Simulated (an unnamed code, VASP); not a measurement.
# TaC in VASP and in the unnamed code

File INCAR:

```
SYSTEM = TaC
PREC     = Accurate       ! precision mode
ENCUT    = 520            ! plane-wave cutoff, eV
EDIFF    = 1E-7           ! SCF threshold, eV
ISMEAR   = -1             ! smearing method
SIGMA    = 0.05           ! smearing width, eV
LREAL    = .FALSE.        ! projectors in reciprocal space
LASPH    = .TRUE.         ! aspherical terms in the spheres
NELM     = 100            ! most SCF steps
ALGO     = Normal         ! electronic algorithm
ISIF     = 2              ! what is computed and relaxed
LWAVE    = .FALSE.        ! write WAVECAR
LCHARG   = .TRUE.         ! write CHGCAR
GGA      = PE             ! functional
LELF     = .TRUE.         ! ELF
LVHAR    = .TRUE.       
NBANDS   = 14             ! bands
```

KPOINTS

```
Automatic mesh
0
G
  10 10 9
  0 0 0
```

The input POSCAR:

```
TaC
1.0
    3.0515200000      0.0000000000      0.0000000000
   -1.5257600000      2.6426900000      0.0000000000
    0.0000000000      0.0000000000      2.8783400000
Ta C
1 1
Direct
    0.6666700000      0.3333300000      0.0000000000
    0.3333300000      0.6666700000      0.5000000000
```

The input input.yaml:

```yaml
crystal:
  lattice:
    - [3.05152, 0.0, 0.0]
    - [-1.52576, 2.64269, 0.0]
    - [0.0, 0.0, 2.87834]
  atoms:
    - { symbol: Ta, position: [0.66667, 0.33333, 0.0] }
    - { symbol: C, position: [0.33333, 0.66667, 0.5] }
hamiltonian:
  xc: pbe
  pseudopotentials: { kind: paw }
kpoints:
  mp_grid: { grid: [10, 10, 9] }
scf:
  occupations: { method: fermi_dirac, width: 0.05 }
output:
  forces: true
  stress: true
  eigenvalues: true
  write_density: true
  write_potential: true
  elf: true
  volumetric_format: npy
```

The cell was built by a generator and needn't be a form met in nature.

Alike in both runs: task single point; functional PBE; k mesh 10 × 10 × 9; occupations fermi-dirac, width 0.05 eV; no spin polarisation.

|  | VASP | unnamed code |
| --- | --- | --- |
| version | VASP 6.6.1 | unnamed code |
| potentials or method | VASP PAW PBE potentials, release 64 (Ta_pv, C) | unnamed-code PAW |
| plane-wave cutoff (eV) | 520 | 420 |
| valence electrons in the cell | 15 | 17 |

The unnamed code gave:

```
gap on the k mesh at the Fermi level (eV)       : none
pressure (GPa)                                  : 0.0
largest component of the traceless stress (GPa) : 0.28
```

Question: What did VASP give for the same quantities?

Answer: gap on the k mesh at the Fermi level (eV): none; pressure (GPa): 0.6; largest component of the traceless stress (GPa): 0.40.

A gap of «none» marks a metal or a gap that the smearing closes. The two sets of potentials don't hold the same shells in valence.

The runs have no spin-orbit coupling, so splittings on Ta are missing.

Run times:

- unnamed code: 1.8 s of wall time on 1 thread of an Intel Xeon at 2.3 GHz, started by `dft run input.yaml --threads 1 --pin off --max-ram 3584MiB --backend cpu --events-out ev --progress --plain --runs-dir out`.

Each run was timed once on a shared host, so it is rough. A time includes anything else that the run computed. The unnamed code was a development build. These times show the scale of the cost.
